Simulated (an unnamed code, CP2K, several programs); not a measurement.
Energy against volume for antiperovskite Li3BrO, at fixed shape and fractional coordinates, computed by several methods (PBE and r2SCAN, where shown, with plane waves in the unnamed code); the cell shown is that of r2SCAN. It is cubic, Pm-3m (No. 221); conventional cell a = 3.952 Å, 12.35 Å³ an atom. Br has 12 Li at 2.79 Å; O has 6 Li at 1.98 Å; Li has 2 O at 1.98 Å and 4 Br at 2.79 Å. Values at 0 K without nuclear motion; spin polarisation is off, and the phase may be a hypothetical one. Energies count from each curve's lowest point; fits are third-order Birch-Murnaghan.

```
CELL_PARAMETERS angstrom
3.95227 0.00000 0.00000
0.00000 3.95227 0.00000
0.00000 0.00000 3.95227
ATOMIC_POSITIONS crystal
Br 0.00000 0.00000 0.00000
O 0.50000 0.50000 0.50000
Li 0.50000 0.50000 0.00000
Li 0.50000 0.00000 0.50000
Li 0.00000 0.50000 0.50000
```

**Question.** PBE/DZVP (CP2K), on the shape of the cell shown, gives
```csv
V (Å³/atom),E (meV/atom)
10.866,61.65
11.606,20.95
12.347,2.11
13.088,0.00
13.829,9.69
```
What equilibrium volume and bulk modulus follow?

**Answer.** V₀ = 12.83 Å³ an atom and B₀ = 50 GPa.

r2SCAN, on the shape of its own relaxed cell:
```csv
V (Å³/atom),E (meV/atom)
11.606,8.32
11.977,2.00
12.347,0.00
12.718,1.71
13.088,6.60
```
V₀ = 12.35 Å³ an atom and B₀ = 53 GPa.

**Question.** PBE, on the shape of its own relaxed cell, gives
```
V (Å³/atom)  E (meV/atom)
     11.909          7.91
     12.289          1.92
     12.669          0.00
     13.049          1.59
     13.429          6.21
```
What equilibrium volume and bulk modulus follow?

**Answer.** V₀ = 12.68 Å³ an atom and B₀ = 49 GPa.

PBE/SZV (CP2K), on the shape of the cell shown:
```
V (Å³/atom)  E (meV/atom)
     10.866        201.98
     11.606        114.54
     12.347         56.05
     13.088         19.89
     13.829          0.00
```
The lowest point is an end point, so the minimum isn't bracketed.

light PBE (260 eV, its own mesh), on the shape of the cell shown:
```tsv
V (Å³/atom)	E (meV/atom)
11.359	37.26
11.853	24.44
12.347	17.79
12.841	0.00
13.335	31.67
13.829	30.26
```
The points scatter about a smooth fit, as a low cutoff and a light mesh can make them, so no fit is quoted.

Wall-clock times with 5 atoms in the input, where recorded: PBE single point in the unnamed code (11 runs), 0.33 to 0.85 s each; r2SCAN single point in the unnamed code (5 runs), 1.9 to 2 s each. They ran on 2 threads of Arm Neoverse V2. The hosts were shared with other jobs. The unnamed code was a development build.
